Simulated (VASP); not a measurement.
# SiC₆₂: screened Coulomb integrals of an active space by constrained RPA

SiC₆₂, defect, 63 atoms in the cell. PBE, constrained RPA for the effective Coulomb interaction; PAW potentials C_GW, Si_GW (PBE set).

Target states: the levels about the Fermi energy that stand apart from the rest (chosen by energy alone, so states of the host may be among them); Empty bands asked for: 260; Cutoff of the response function (eV): 80.

## Input

INCAR.step1:
```
SYSTEM = SiC62
ENCUT = 420
PREC = Normal
ISMEAR = 0
SIGMA = 0.05
LASPH = .True.
EDIFF = 1E-5
GGA = PE
ISYM = 0
ISPIN = 2
MAGMOM = 63*0.05
LREAL = Auto
ALGO = Fast
IBRION = 2
NSW = 25
EDIFFG = -0.04
NELM = 80
LWAVE = .False.
LCHARG = .False.
```

INCAR.step2:
```
SYSTEM = SiC62
ENCUT = 420
PREC = Accurate
ISMEAR = -1
SIGMA = 0.05
LASPH = .True.
EDIFF = 1E-7
GGA = PE
ISYM = 0
ALGO = Normal
NELM = 150
LWAVE = .True.
LCHARG = .False.
```

INCAR.step3, as INCAR.step2 but for:
```
- NELM = 150
+ NELM = 40
+ NELMIN = 12
+ NBANDS = 386
+ LOPTICS = .True.
```

INCAR.step4:
```
SYSTEM = SiC62
ENCUT = 420
PREC = Accurate
ISMEAR = -1
SIGMA = 0.05
LASPH = .True.
GGA = PE
ISYM = 0
ALGO = CRPA
NBANDS = 392
ENCUTGW = 80
PRECFOCK = Fast
LOCALIZED_BASIS = BLOCH
LWAVE = .False.
LCHARG = .False.
NCRPA_BANDS = 126 127
NTARGET_STATES = 126 127
```

KPOINTS:
```
k-points
0
Gamma
  1 1 1
```

POSCAR.step1:
```
SiC62
1.0
    7.1400000000      0.0000000000      0.0000000000
    0.0000000000      7.1400000000      0.0000000000
    0.0000000000      0.0000000000      7.1400000000
C Si
62 1
Direct
    0.0001288000      0.2493904600      0.2498826600
    0.1234809500      0.3744766600      0.3781940600
    0.2499025300     -0.0003342600      0.2507456200
    0.3759917700      0.1234401000      0.3747098600
    0.2512861000      0.2503779200      0.0001708000
    0.3771765000      0.3740507400      0.1251158900
   -0.0007283700      0.0020872700      0.4972663000
    0.1240614300      0.1242588800      0.6259293300
    0.0008491300      0.2519540500      0.7477954700
    0.1260510900      0.3745892400      0.8740677500
    0.2507557000     -0.0012887100      0.7470911600
    0.3744814900      0.1229022800      0.8740911500
    0.2505203800      0.2504369700      0.5022225500
    0.3747203700      0.3728524800      0.6239410400
   -0.0012876500      0.4982943600      0.0006097600
    0.1240963100      0.6222305700      0.1259760800
   -0.0001560600      0.7504997700      0.2501480700
    0.1258846700      0.8750532500      0.3767313800
    0.2505952100      0.5005491100      0.2505740400
    0.3729598900      0.6247694200      0.3746368100
    0.2502906800      0.7480970700      0.0022886800
    0.3751462000      0.8733034800      0.1226066000
   -0.0003939600      0.4998744000      0.4989939900
    0.1251290100      0.6241019900      0.6257726300
   -0.0010147600      0.7499460800      0.7513709200
    0.1286017800      0.8735887400      0.8743494300
    0.2488237600      0.5010985000      0.7483920200
    0.3743216300      0.6249585400      0.8736293000
    0.2486592100      0.7493338600      0.4970582100
    0.3729755200      0.8744215200      0.6252076100
    0.4997398300     -0.0024845500     -0.0006495600
    0.6261182600      0.1257785200      0.1248897100
    0.4987571900      0.2508840600      0.2491891800
    0.6233624000      0.3738764900      0.3770284900
    0.7503083800      0.0016236000      0.2493286600
    0.8763139300      0.1241575600      0.3747795100
    0.7534822800      0.2510744400     -0.0007019200
    0.8748812100      0.3754569000      0.1266953200
    0.4993149400     -0.0024388200      0.4996083400
    0.6250215500      0.1251534100      0.6268441000
    0.5004435400      0.2511385400      0.7484578200
    0.6262155500      0.3779358800      0.8760825100
    0.7503551200      0.0002156700      0.7525030000
    0.8737014300      0.1248443900      0.8756445500
    0.7510420200      0.2493875000      0.5004304200
    0.8746107500      0.3751687300      0.6248150000
    0.4984011300      0.4999704300      0.0012285000
    0.6236456300      0.6246623400      0.1259310600
    0.4985015900      0.7502558000      0.2485152200
    0.6265891200      0.8782392500      0.3778322900
    0.7496930200      0.5010366900      0.2501694600
    0.8751430100      0.6271677300      0.3731524100
    0.7514780000      0.7499314100      0.0019727500
    0.8752622300      0.8740578800      0.1253881500
    0.5010307700      0.5000500900      0.5006835300
    0.6242693600      0.6220113700      0.6262605400
    0.5009792200      0.7502075300      0.7500958100
    0.6264513900      0.8743597900      0.8740104600
    0.7497359200      0.5016654000      0.7480572600
    0.8766692300      0.6241046900      0.8734583400
    0.7517647900      0.7498643000      0.4981789400
    0.8744975700      0.8763040000      0.6266695700
    0.0619018200      0.0630690800      0.0635001200
```

Commands (each step's output is kept before the next begins):
```
cat potpaw_PBE.64/C_GW/POTCAR potpaw_PBE.64/Si_GW/POTCAR > POTCAR
cp INCAR.step1 INCAR
cp POSCAR.step1 POSCAR
mpirun -np 8 vasp_gam > vasp.out
cp CONTCAR POSCAR
rm WAVECAR CHG
cp INCAR.step2 INCAR
mpirun -np 8 vasp_std > vasp.out
cp INCAR.step3 INCAR
mpirun -np 8 vasp_std > vasp.out
cp INCAR.step4 INCAR
mpirun -np 8 vasp_std > vasp.out
```

## Result

- Screened Coulomb integral, mean over all pairs of target states (eV): 0.94
- Bare Coulomb integral, mean over all pairs (eV): 6.32

Target levels:

| Band | Energy (eV) | Occupation |
|---|---|---|
| 126 | 10.87 | 0.50 |
| 127 | 10.87 | 0.50 |

Screened density-density integrals (eV):

| Band | 126 | 127 |
|---|---|---|
| 126 | 1.04 | 0.83 |
| 127 | 0.83 | 1.04 |

Screened exchange integrals (eV):

| Band | 126 | 127 |
|---|---|---|
| 126 | 1.04 | 0.10 |
| 127 | 0.10 | 1.04 |

Bare density-density integrals (eV):

| Band | 126 | 127 |
|---|---|---|
| 126 | 6.58 | 6.07 |
| 127 | 6.07 | 6.57 |

Limits: bands 126 and 127 have equal energies, and equal levels are mixed arbitrarily, so single integrals with them aren't fixed; at Gamma alone the cell of 63 atoms responds, the targets' own transitions included, like a medium with a dielectric constant of 8.0, and the screened values are too low where the host's own constant is smaller; no larger cell was tried.

VASP 6.6.1 took 277 s on 8 cores (Intel Xeon Platinum 8259CL @ 2.50GHz (Skylake/Cascade Lake)), a shared host.
